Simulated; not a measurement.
**Kick test of a cell of Ga2Te2Pd**

The structure comes from a generated guess, relaxed at this level; another structure or a mixture of phases may lie lower.

These are results of an electronic-structure code, DFT PBE, scalar-relativistic, plane waves, PAW, not measurements. Cutoff 420 eV; k points 6×6×8 on the computed 5-atom cell (Γ-centred); Gaussian smearing, width 0.10 eV; no spin polarisation.

The cell below (5 atoms, space group Cmmm (No. 65)) is relaxed within its symmetry.

```
Ga Te Pd
1.0
     3.85410   -4.05674    0.00000
     3.85410    4.05674    0.00000
     0.00000    0.00000    3.84443
Ga Te Pd
2 2 1
Direct
  0.68578 0.31422 0.00000
  0.31422 0.68578 0.00000
  0.25352 0.25352 0.50000
  0.74648 0.74648 0.50000
  0.00000 0.00000 0.00000
```

For the test a repeat of it with 10 atoms (edges 3.84, 5.60, 11.19 Å) was strained at random (σ = 1.5 % a component), the atoms were moved at random (σ = 0.15 Å), and all was relaxed again on a coarse 6×4×2 mesh (in the run’s order of axes) with 0.20 eV smearing, with no symmetry imposed.

These runs have no spin–orbit coupling, which can matter for Te.

Q: Does it come back?

A: It returns, within 1 meV/atom of the unmoved cell on that mesh and with the same symmetry when read at 0.1 Å (P1 at 0.01 Å, so small strains and shifts remain). So it is stable against the distortions that fit this cell and that this random move excites. Modes that don't fit the cell aren't tested.

Wall-clock times, where recorded: PBE single point (10 atoms), 20 s; PBE cell relaxation (2 runs, 5 to 10 atoms), 80 s to 5.7 min each. They ran on one thread of Intel Xeon Platinum 8488C (Sapphire Rapids). The times give a sense of scale, and aren't a controlled comparison. The hosts were shared, and the program was a development build.
